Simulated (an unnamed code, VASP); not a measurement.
# C63N (N_C) in two plane-wave programs

Wanted: the spread between two codes on one cell, functional and k mesh. Of the first pair: The structure shown is the start of the unnamed-code relaxation below; VASP solves that cell, so the two are compared at the walk's first step.

Program: the unnamed code. Level of theory: plane waves, with VASP 6.6.1 beside it; PBE. Results are calculated unless marked as measured.

## (1) The structure

The cell holds 64 atoms: 63 C and 1 N. Its edges and angles: a = 7.143 Å, b = 7.143 Å, c = 7.143 Å, α = 90.0°, β = 90.0°, γ = 90.0°. It derives from C (C (Fd-3m)). Nearest the centre at fractional (0.500, 0.500, 0.500): N64 at 0.05 Å, C16 at 1.54 Å, C38 at 1.56 Å, C23 at 1.56 Å, C60 at 1.57 Å, C44 at 2.48 Å, C59 at 2.49 Å, C42 at 2.49 Å.

As a file:

```xyz
64
Lattice="7.1431 0.0000 0.0000 0.0000 7.1431 0.0000 0.0000 0.0000 7.1431" Properties=species:S:1:pos:R:3 pbc="T T T"
C     7.1205    7.0990    0.0064
C     7.1191    1.7479    1.8078
C     1.7753    0.0489    1.7862
C     1.7681    1.8166    7.1079
C     0.8459    0.9095    0.8893
C     0.9394    2.6961    2.6842
C     2.7184    0.8916    2.7090
C     2.6863    2.7279    0.8966
C     0.0403    7.1138    3.5754
C     7.1351    1.7717    5.3101
C     1.7530    0.0231    5.3274
C     1.7907    1.7429    3.5968
C     0.9359    0.8682    4.4709
C     0.9157    2.6997    6.2110
C     2.6641    0.9116    6.2062
C     2.7203    2.6513    4.4601
C     0.0345    3.5893    0.0316
C     7.1253    5.3403    1.8293
C     1.7426    3.5843    1.8075
C     1.8119    5.3320    0.0343
C     0.8624    4.4460    0.9279
C     0.8466    6.2447    2.6606
C     2.6333    4.4437    2.6815
C     2.6653    6.2838    0.9275
C     7.1290    3.6116    3.5451
C     7.1205    5.3953    5.3339
C     1.7730    3.5328    5.3862
C     1.7471    5.3343    3.5500
C     0.9298    4.4982    4.4625
C     0.8488    6.2320    6.2353
C     2.6347    4.4845    6.2374
C     2.7086    6.2888    4.4536
C     3.5447    7.1355    0.0415
C     3.5685    1.7654    1.7402
C     5.3212    0.0311    1.7707
C     5.3902    1.7549    7.1215
C     4.4238    0.8746    0.8702
C     4.4833    2.6488    2.7141
C     6.2925    0.9054    2.6550
C     6.2854    2.6466    0.9084
C     3.6056    0.0187    3.6031
C     3.6092    1.8126    5.3382
C     5.3881    7.1230    5.3913
C     5.3136    1.8092    3.5777
C     4.4688    0.9136    4.4192
C     4.4587    2.7164    6.2179
C     6.2053    0.8839    6.2303
C     6.2246    2.7093    4.4945
C     3.5549    3.6075    7.1127
C     3.5372    5.3628    1.7499
C     5.3687    3.6176    1.8017
C     5.3813    5.3943    0.0238
C     4.4408    4.4349    0.8602
C     4.4578    6.2998    2.6802
C     6.2253    4.5010    2.7019
C     6.2477    6.2067    0.8685
C     3.5283    5.3478    5.3805
C     5.3083    3.5642    5.3641
C     5.3168    5.3466    3.5444
C     4.4892    4.5030    4.4444
C     4.4912    6.2379    6.2098
C     6.2160    4.4313    6.2652
C     6.2263    6.2095    4.4480
N     3.5890    3.5924    3.5296
```

## (2) the unnamed code: relaxation, PBE

The unnamed code runs on its default PAW (the set named soft_2) files.

The two programs are compared at the cell with which this relaxation starts, whose forces are those of its first step.

Input file input.yaml:

```yaml
crystal:
  lattice:
    - [3.57156236, 0.0, 0.0]
    - [0.0, 3.57156236, 0.0]
    - [0.0, 0.0, 3.57156236]
  atoms:
    - { symbol: C, position: [0.0, 0.0, 0.0] }
    - { symbol: C, position: [0.0, 0.5, 0.5] }
    - { symbol: C, position: [0.5, 0.0, 0.5] }
    - { symbol: C, position: [0.5, 0.5, 0.0] }
    - { symbol: C, position: [0.25, 0.25, 0.25] }
    - { symbol: C, position: [0.25, 0.75, 0.75] }
    - { symbol: C, position: [0.75, 0.25, 0.75] }
    - { symbol: C, position: [0.75, 0.75, 0.25] }
  supercell: [2, 2, 2]
  defects: [{ substitution: { at: 56, symbol: "N" } }]
basis:
  ecutwfc: 420
  xc_grid: 2
hamiltonian:
  xc: pbe
kpoints:
  mp_grid: { grid: [1, 1, 1] }
magnetization:
  spin_polarized: true
  initial_magnetization: 1
  spin_locking: { lock_magnetization: hard }
scf:
  occupations: { method: fermi_dirac, width: 0.01 }
  max_iter: 100
output:
  forces: true
  charged_corrections: { epsilon: 5.85, static_epsilon: 5.85 }
relax:
  f_tol: 0.01
  max_steps: 80
  random_displacement: { amplitude: 0.05, seed: 8 }
checkpoint:
  write: "../q0_M1.relax_smeared.run"
  compress: false
  write_wavefunctions: true
  write_every: 100000
```

Run with:

```console
dft run input.yaml --threads 4 --pin off --max-ram 7536MiB --backend cpu --events-out ev --progress --plain --runs-dir out
```

Numbers of over 12 decimals in the logs are rounded to 6 here.

The program printed:

```text
Engine: dft, x86_64-unknown-linux-gnu
Pseudopotentials: kind: paw
Pseudopotential: C, paw, valence charge 4, recommended cutoff 420 eV (normal), C.paw
Pseudopotential: N, paw, valence charge 5, recommended cutoff 420 eV (normal), N.paw
Functional definition: PBE
  parameter kappa = 0.804
  parameter beta = 0.066725
  exchange = pbe_x(kappa = kappa, mu = beta*pi^2/3)
  correlation = pbe_c(beta = beta)
Crystal: 64 atoms, lattice volume = 364.472 Å³
Basis set: ecut = 420 eV, 7123 PW (Γ), exchange–correlation on 96×96×96 points (8 copies of the dense FFT grid, shifted against one another)
Bands: 193, of which v1, the nominal top of the filled ones, is band 129 counted from 1 (128 counted from 0)
Symmetry: 1 space group operations
k-points: 1
Non-local potential: C, projectors of the file, l = 0: 2, l = 1: 2, l = 2: 1
Non-local potential: N, projectors of the file, l = 0: 2, l = 1: 2, l = 2: 1
PAW form: soft (Blöchl's): semilocal exchange-correlation on the pseudo side does not see the compensation charge
PAW one-centre angular grid: C, 110 points (default); XC on 64 Gauss nodes
PAW one-centre angular grid: N, 110 points (default); XC on 64 Gauss nodes
Initial density: superposition of atomic densities (chi_scale 0.1, normalization cell, long waves kept (reshape's long-wave potential 0.21 eV rms))
Starting moments: Σ|m| = 1 μB on 64 of 64 sites
Initial wavefunctions: pseudopotential atomic-orbital guess
Functional: x = pbe(κ = 0.804, μ = 0.219515), c = pbe(β = 0.066725)
SCF iter   1: F=—  HF=-16190.749450 eV  |F-HF|=—  |Δ(HF+E_count)|=         —  Δρ=7.30e-2 (↑7.23e-2 ↓7.30e-2)  dr2=6.22e1  dr2_m=1.25e-2  M=1.000 μB ∫|m|=1.001 μB  β_m=0.30  ethr=3.10e-3  ⟨swp⟩=6.0  Hψ=1686  notcnv=0  defer=36
preconditioner: auto → Resta (q_TF=auto, 2.574 Å⁻¹)  ε∞=4.3  [insulator: Δε(μ)=0.234 eV  Ē_g=17.167 eV  σ=0.010 eV  W_gap=1.00  n_scr=92 (ndim 8)  ℏωp=31.2 eV  f_vac=0.000  D(μ)=0.00/eV (n_scr^D=0)  ε∞_Penn≈4.3]
spin=Collinear: Resta preconditioning applied to the charge; magnetization (m = ρ↑ − ρ↓) channel mixes plain (no charge-response kernel on spin).
SCF iter   2: F=—  HF=-16181.174465 eV  |F-HF|=—  |Δ(HF+E_count)|=    9.57e0  Δρ=5.28e-2 (↑5.21e-2 ↓5.28e-2)  dr2=3.11e1  dr2_m=1.27e-2  M=1.000 μB ∫|m|=1.009 μB  β_m=0.65  ethr=3.10e-3  ⟨swp⟩=3.0  Hψ=719  notcnv=0  defer=111
SCF iter   3: F=—  HF=-16171.366977 eV  |F-HF|=—  |Δ(HF+E_count)|=    9.81e0  Δρ=7.56e-3 (↑7.47e-3 ↓7.56e-3)  dr2=7.24e-1  dr2_m=1.41e-3  M=1.000 μB ∫|m|=1.098 μB  β_m=0.63  ethr=3.10e-3  ⟨swp⟩=3.5  Hψ=570  notcnv=0  defer=111
SCF iter   4: F=—  HF=-16171.335502 eV  |F-HF|=—  |Δ(HF+E_count)|=   3.15e-2  Δρ=2.83e-3 (↑2.83e-3 ↓2.60e-3)  dr2=4.95e-2  dr2_m=8.41e-4  M=1.000 μB ∫|m|=1.107 μB  β_m=0.77  ethr=2.82e-4  ⟨swp⟩=3.0  Hψ=717  notcnv=0  defer=116
SCF iter   5: F=—  HF=-16171.392544 eV  |F-HF|=—  |Δ(HF+E_count)|=   5.70e-2  Δρ=7.88e-4 (↑7.88e-4 ↓7.72e-4)  dr2=5.69e-3  dr2_m=1.75e-5  M=1.000 μB ∫|m|=1.099 μB  β_m=0.77  ethr=1.93e-5  ⟨swp⟩=3.0  Hψ=553  notcnv=0  defer=116
SCF iter   6: F=—  HF=-16171.396351 eV  |F-HF|=—  |Δ(HF+E_count)|=   3.81e-3  Δρ=1.48e-4 (↑1.48e-4 ↓1.41e-4)  dr2=1.57e-4  dr2_m=3.71e-6  M=1.000 μB ∫|m|=1.099 μB  β_m=0.81  ethr=2.21e-6  ⟨swp⟩=2.0  Hψ=540  notcnv=0  defer=116
SCF iter   7: F=—  HF=-16171.396647 eV  |F-HF|=—  |Δ(HF+E_count)|=   2.96e-4  Δρ=4.85e-5 (↑4.85e-5 ↓3.95e-5)  dr2=1.41e-5  dr2_m=4.18e-7  M=1.000 μB ∫|m|=1.100 μB  β_m=0.85  ethr=6.10e-8  ⟨swp⟩=2.0  Hψ=640  notcnv=0  defer=116
SCF iter   8: F=—  HF=-16171.396665 eV  |F-HF|=—  |Δ(HF+E_count)|=   1.78e-5  Δρ=1.35e-5 (↑1.19e-5 ↓1.35e-5)  dr2=1.57e-6  dr2_m=3.77e-8  M=1.000 μB ∫|m|=1.100 μB  β_m=0.80  ethr=9.73e-10  ⟨swp⟩=4.0  Hψ=946  notcnv=0
SCF iter   9: F=-16171.396666 eV  HF=-16171.396666 eV  |F-HF|=2.74e-8  |Δ(HF+E_count)|=   5.17e-7  Δρ=2.47e-6 (↑2.47e-6 ↓2.22e-6)  dr2=3.44e-8  dr2_m=5.11e-9  M=1.000 μB ∫|m|=1.100 μB  ethr=6.11e-10  ⟨swp⟩=3.0  Hψ=860  notcnv=0
SCF 1 converged in 9 iterations: F = -16171.396666 eV  dr2 = 3.44e-8
  greatest PAW one-centre occupation: 0.839 electrons in one spin orbital (limit 2), on the N atom at site 56 (counted from 0), in its partial waves of l = 0
relax step   1: F+E_penalty+E_count = -16171.39666573 eV  Δ(F+E_penalty+E_count) = +0.000e0 eV  max|allowed force component| = 3.580e0 eV/Å  Δτ_max = 0.0000 Å  (9 SCF iters, dr2 threshold 2.50e-6 eV, accepted)
Initial density: handed on by an earlier stage of this run
Starting moments: Σ|m| = 1 μB on 64 of 64 sites; this step starts from the density that it was given
Initial wavefunctions: those handed on with the density
iter 1 solved again at ethr=1.80e-4 eV; its pass at ethr=3.10e-3 eV (dr2=4.62e-1 eV) is discarded
SCF iter   1: F=—  HF=-16174.431884 eV  |F-HF|=—  |Δ(HF+E_count)|=         —  Δρ=7.22e-3 (↑7.21e-3 ↓7.22e-3)  dr2=4.64e-1  dr2_m=1.52e-3  M=1.000 μB ∫|m|=1.102 μB  β_m=0.30  ethr=1.80e-4  ⟨swp⟩=1.5  Hψ=1771  notcnv=0  defer=103
[...]
k-point 0 ↓: bands = [... 125 lower, 13.1865, 13.1865, 13.3988, 16.2954, 17.4436, 17.6034, 17.6034, 17.7428, ... 60 higher]
--- Relaxed structure (15 steps of the walk, 14 accepted, 0 SCFs on fresh bases) ---
  F+E_penalty+E_count = -16175.53881381 eV   max|allowed force component| = 3.515e-3 eV/Å
  atoms:
    - { symbol: C, position: [-0.000611493, 0.000591395, -0.000276858] }
    - { symbol: C, position: [-0.00223056, 0.250151, 0.249276] }
    - { symbol: C, position: [0.248947, -0.00102851, 0.249278] }
    - { symbol: C, position: [0.248942, 0.250145, -0.001891] }
    - { symbol: C, position: [0.123877, 0.125080, 0.124211] }
    - { symbol: C, position: [0.122341, 0.374560, 0.373694] }
    - { symbol: C, position: [0.373358, 0.123543, 0.373695] }
    - { symbol: C, position: [0.373358, 0.374561, 0.122673] }
    - { symbol: C, position: [0.00010812, 0.00131117, 0.500160] }
    - { symbol: C, position: [-0.00109219, 0.251094, 0.748959] }
    - { symbol: C, position: [0.249893, 0.000110452, 0.748959] }
    - { symbol: C, position: [0.246707, 0.247910, 0.498291] }
    - { symbol: C, position: [0.123757, 0.124961, 0.624276] }
    - { symbol: C, position: [0.124873, 0.375655, 0.873401] }
    - { symbol: C, position: [0.374451, 0.126077, 0.873398] }
    - { symbol: C, position: [0.371526, 0.372731, 0.618278] }
    - { symbol: C, position: [0.000103558, 0.501018, 0.000446857] }
    - { symbol: C, position: [-0.00108665, 0.749820, 0.250227] }
    - { symbol: C, position: [0.246708, 0.499138, 0.247032] }
    - { symbol: C, position: [0.249892, 0.749821, -0.000750544] }
    - { symbol: C, position: [0.123756, 0.625133, 0.124094] }
    - { symbol: C, position: [0.124875, 0.874263, 0.374786] }
    - { symbol: C, position: [0.371526, 0.619125, 0.371855] }
    - { symbol: C, position: [0.374450, 0.874265, 0.125208] }
[...]
- { symbol: C, position: [0.874476, 0.875679, 0.125736] }
    - { symbol: N, position: [0.482339, 0.483543, 0.482678] }
    - { symbol: C, position: [0.502880, 0.752863, 0.751995] }
    - { symbol: C, position: [0.751663, 0.504084, 0.751994] }
    - { symbol: C, position: [0.751663, 0.752866, 0.503226] }
    - { symbol: C, position: [0.643941, 0.645142, 0.644269] }
    - { symbol: C, position: [0.624911, 0.878226, 0.877364] }
    - { symbol: C, position: [0.877024, 0.626114, 0.877363] }
    - { symbol: C, position: [0.877028, 0.878231, 0.625259] }
```

Run time: 55 s. Hardware: 4 threads of Intel Xeon Platinum 8259CL at 2.50GHz (Skylake/Cascade Lake), shared host; peak memory 0.76 GiB.

Reading the cycles: dr2 is the Hartree energy of the density residual (eV), the measure of convergence; HF is the Harris–Foulkes estimate of the energy, which meets the free energy F at convergence.

## (3) VASP: single point, PBE, start cell, pair 1

The same cell, functional, mesh and smearing now go to VASP, with its own data sets.

Lines of VASP's logs that name or quote its potential files are left out.

Input file INCAR:

```
SYSTEM = C63N
PREC = Accurate
ENCUT = 520
EDIFF = 1E-06
NELM = 200
ISMEAR = -1
SIGMA = 0.01
LREAL = Auto
ALGO = Normal
GGA = PE
NBANDS = 176
ISPIN = 2
MAGMOM = 0 -0 -0 -0 0 0 0 0 0.01 0 0 0 0 -0 -0 -0 0.01 0 0 0 0 -0 -0 -0 0 0 0 0 0 0 0 0 0.01 0 0 0 0 -0 -0 -0 0 0 0 0 0 0 0 0 0 0 0 0 0 0 0 0 -0.01 -0.01 -0.01 0.26 0.02 0.02 0.02 0.11
LORBIT = 11
LWAVE = .FALSE.
LCHARG = .FALSE.
ISIF = 2
NUPDOWN = 1
LASPH = .TRUE.
GGA_COMPAT = .FALSE.
NCORE = 2
```

Input file POSCAR:

```
C63N
1.0
    7.1431247189      0.0000000000      0.0000000000
    0.0000000000      7.1431247189      0.0000000000
    0.0000000000      0.0000000000      7.1431247189
C N
63 1
Direct
    0.9968389184      0.9938202115      0.0009025462
    0.9966366260      0.2446930536      0.2530854593
    0.2485359097      0.0068446236      0.2500628325
    0.2475238876      0.2543102734      0.9950717646
    0.1184154041      0.1273200505      0.1244925764
    0.1315152734      0.3774394409      0.3757725233
    0.3805620239      0.1248225441      0.3792459332
    0.3760688922      0.3818978539      0.1255222379
    0.0056445886      0.9958963337      0.5005431293
    0.9988822819      0.2480218489      0.7433792925
    0.2454165465      0.0032270191      0.7458077816
    0.2506939288      0.2439976997      0.5035338373
    0.1310177320      0.1215396670      0.6258991934
    0.1281926378      0.3779456619      0.8695113475
    0.3729576488      0.1276201993      0.8688388127
    0.3808231141      0.3711630560      0.6243943898
    0.0048293991      0.5024774369      0.0044199144
    0.9975041735      0.7476132939      0.2560886268
    0.2439516414      0.5017840428      0.2530381410
    0.2536524380      0.7464453177      0.0047979003
    0.1207251776      0.6224172438      0.1299042137
    0.1185194202      0.8742216111      0.3724717270
    0.3686441304      0.6220946959      0.3753973374
    0.3731318022      0.8796970860      0.1298417760
    0.9980241140      0.5056011399      0.4962959684
    0.9968344386      0.7553081057      0.7467136876
    0.2482079020      0.4945671732      0.7540334534
    0.2445782579      0.7467671656      0.4969749430
    0.1301615241      0.6297203503      0.6247303772
    0.1188309085      0.8724421378      0.8729035605
    0.3688474027      0.6278116618      0.8732009093
    0.3791858755      0.8804015396      0.6234842839
    0.4962352107      0.9989335200      0.0058039026
    0.4995698858      0.2471439418      0.2436239137
    0.7449414940      0.0043531369      0.2478885739
    0.7545965123      0.2456790367      0.9969671536
    0.6193107602      0.1224403933      0.1218256763
    0.6276425481      0.3708189489      0.3799530467
    0.8809114005      0.1267469120      0.3716834165
    0.8799160378      0.3705130603      0.1271671762
    0.5047631312      0.0026197219      0.5044096445
    0.5052678123      0.2537493144      0.7473188850
    0.7543001434      0.9971890453      0.7547544264
    0.7438772539      0.2532817319      0.5008592375
    0.6256117842      0.1279055086      0.6186611846
    0.6241975572      0.3802824544      0.8704780113
    0.8687042778      0.1237464044      0.8722091865
    0.8714091165      0.3792901715      0.6292067095
    0.4976614773      0.5050345811      0.9957360397
    0.4951915498      0.7507644359      0.2449709432
    0.7515912449      0.5064426483      0.2522263114
    0.7533483191      0.7551671310      0.0033296353
    0.6216938909      0.6208612021      0.1204244688
    0.6240729618      0.8819349022      0.3752098844
    0.8715108926      0.6301211553      0.3782551903
    0.8746476151      0.8688994305      0.1215860053
    0.4939444765      0.7486661945      0.7532476629
    0.7431404615      0.4989756081      0.7509457291
    0.7443187973      0.7484969408      0.4961971321
    0.6284693571      0.6303909251      0.6221897524
    0.6287458468      0.8732710467      0.8693453138
    0.8702026416      0.6203523212      0.8770931835
    0.8716448676      0.8693030353      0.6227011532
    0.5024410382      0.5029213602      0.4941260497
```

Input file KPOINTS:

```
Automatic mesh
0
Gamma
1 1 1
0 0 0
```

Potentials, in the order of the species: C and N (PBE family, release 64).

Run with:

```console
mpirun -np 8 vasp_gam
```

The program printed:

```text
[banner, memory and clock lines left out]
running    8 mpi-ranks, on    1 nodes
[...]
LDA part: xc-table for (Slater+PW92), standard interpolation
 POSCAR, INCAR and KPOINTS ok, starting setup
[...]
entering main loop
       N       E                     dE             d eps       ncg     rms          rms(c)
DAV:   1     0.186753333458E+04    0.18675E+04   -0.15628E+05   704   0.152E+03
DAV:   2    -0.403557832731E+03   -0.22711E+04   -0.21068E+04   936   0.345E+02
DAV:   3    -0.584921357574E+03   -0.18136E+03   -0.17825E+03   872   0.923E+01
DAV:   4    -0.589455846423E+03   -0.45345E+01   -0.45025E+01   872   0.159E+01
[...]
DAV:  14    -0.567730500613E+03   -0.24950E-04   -0.17872E-05   840   0.128E-02    0.825E-03
DAV:  15    -0.567730503636E+03   -0.30234E-05   -0.40200E-06   728   0.617E-03    0.330E-03
DAV:  16    -0.567730503839E+03   -0.20253E-06   -0.66296E-07   448   0.224E-03
   1 F= -.56773050E+03 E0= -.56773050E+03  d E =-.359016E-10  mag=     1.0000
```

From OUTCAR (step 3):

```text
  FREE ENERGIE OF THE ION-ELECTRON SYSTEM (eV)
  ---------------------------------------------------
  free  energy   TOTEN  =      -567.7305038389 eV

  energy  without entropy=     -567.7305038389  energy(sigma->0) =     -567.73050384

 magnetization (x)
# of ion       s       p       d       tot
------------------------------------------
    1       -0.000  -0.000   0.000  -0.000
    2        0.001   0.003   0.000   0.004
    3        0.002   0.002   0.000   0.003
    4        0.001   0.002   0.000   0.003
    5        0.001   0.001   0.000   0.003
    6        0.003   0.005   0.000   0.008
    7        0.001   0.002   0.000   0.003
    8        0.001   0.002   0.000   0.003
    9        0.007   0.001   0.000   0.008
   10        0.003   0.002   0.000   0.005
   11        0.002   0.001   0.000   0.003
   12        0.000  -0.002   0.000  -0.002
   13        0.000   0.005   0.000   0.005
[...]
--------------------------------------------------
tot          0.193   0.264   0.000   0.458

[... 1 further part left out ...]
```

The run ends at a pressure of 6.04 GPa, with forces up to 4.4 eV/Å.

## (4) Comparison

Known differences besides the potentials themselves: VASP starts from the moments at which the unnamed code ended; the cutoff is 420 eV in the unnamed code and 520 eV in VASP (PREC = Accurate, projectors in real space). Total energies have different zeros and are not compared.

Forces on 9 of the 64 atoms, those with the largest forces and the largest differences (eV/Å; atoms numbered as in POSCAR):

```tsv
atom	unnamed code x, y, z	VASP x, y, z
C6	-2.438, -1.608, 0.750	-2.449, -1.621, 0.764
C12	1.833, 2.426, -1.140	1.827, 2.439, -1.142
C27	1.613, 2.874, -2.946	1.619, 2.875, -2.973
C38	-0.112, 1.030, -3.580	-0.122, 1.041, -3.600
C39	-2.380, -0.975, 1.540	-2.401, -0.988, 1.566
C43	-1.784, 0.162, -3.032	-1.789, 0.162, -3.052
C44	2.471, -0.316, 0.313	2.507, -0.325, 0.313
C45	0.764, -0.229, 2.689	0.767, -0.239, 2.715
C52	-1.772, -2.967, -2.127	-1.785, -2.984, -2.127
```

The forces differ by 11 meV/Å r.m.s., which is 0.8 % of the r.m.s. force of 1.443 eV/Å (both taken over all components). Moments aren't recorded for both runs of this pair, so they may hold unlike magnetic states.

## (5) the unnamed code: relaxation, PBE

This run makes the geometry at which the two programs are then compared.

The structure compared here is the end of the unnamed-code relaxation.

This is the run of step 2 again, met here at its other cell.

(Continued in part 2 of 2.)

[Lines on the potential files, build, host, timing and source positions are cut from VASP's logs without a mark.]

[Logs are printed without paths, hosts, clocks, repeated set-up lines and the standing remarks that a program may print on its own settings, such as how far it seeks lower states.]

[Hosts, paths, dates, database ids (printed as entryN), source tags and the programs' standing remarks are cut or masked in the printed files.]

[VASP runs that did not converge can be left out without a line of their own.]
